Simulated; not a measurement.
Method: DFT PBE, scalar-relativistic, plane waves, PAW. All cells share a 420 eV cutoff and Γ-centred k meshes spaced at most about 0.3 Å⁻¹ (about 0.25 or finer for metals, 2π included). No spin polarisation.

Temperature and zero-point effects are left out.

Two relaxed structures of BeB3:

1.

Space group R-3c:H (No. 167). a = 6.322 Å, b = 6.322 Å, c = 4.642 Å, α = 90.00°, β = 90.00°, γ = 120.00°
| atom | site | symmetry | x | y | z |
| --- | --- | --- | --- | --- | --- |
| Be | 6b | -3. | 0.0000 | 0.0000 | 0.5000 |
| B | 18e | .2 | 0.7510 | 0.6667 | 0.4167 |

2.

Space group Pm-3m (No. 221). a = 2.920 Å, b = 2.920 Å, c = 2.920 Å, α = 90.00°, β = 90.00°, γ = 90.00°
```tsv
atom	site	symmetry	x	y	z
Be	1a	m-3m	0.0000	0.0000	0.0000
B	3c	4/mm.m	0.5000	0.5000	0.0000
```

**Question.** Which is lower in energy, and by how much?

**Answer.** Cell 1 is lower, by 261 meV/atom. Cell 1 has space group R-3c (No. 167), 6.7 Å³/atom and no gap on its mesh; cell 2 has the Cu3Au (L1_2) type, space group Pm-3m (No. 221), 6.2 Å³/atom and no gap. Counting B atoms around Be (those within 1.25 times the shortest such distance or 1.15 times the sum of covalent radii), cell 1 has Be 6 and cell 2 has Be 12. Cell 1 holds B–B chains (shortest 1.80 Å); in cell 2 the shortest B–B distance is 2.06 Å, near bonding range too. The lower one is the more open, so pressure narrows the difference. Even the lower one lies +0.60 eV/atom against the reference forms of the elements (uncorrected), so neither is stable at this level. In cell 1, around Be lie 6 B at 1.94 Å; B is surrounded by 2 B at 1.80 Å, 2 Be at 1.94 Å and 4 B at 2.05 Å. In cell 2, around Be lie 12 B at 2.06 Å; around B lie 4 Be at 2.06 Å and 8 B at 2.06 Å. Both come from invented guesses. The lowest form computed isn't among them: it has space group Pm (No. 6), 9.5 Å³/atom and lies 0.40 eV/atom below the best shown.

Cells relaxed within their symmetry can be saddle points. Some candidate types were left out of the draw beforehand, so a known form may be missing.
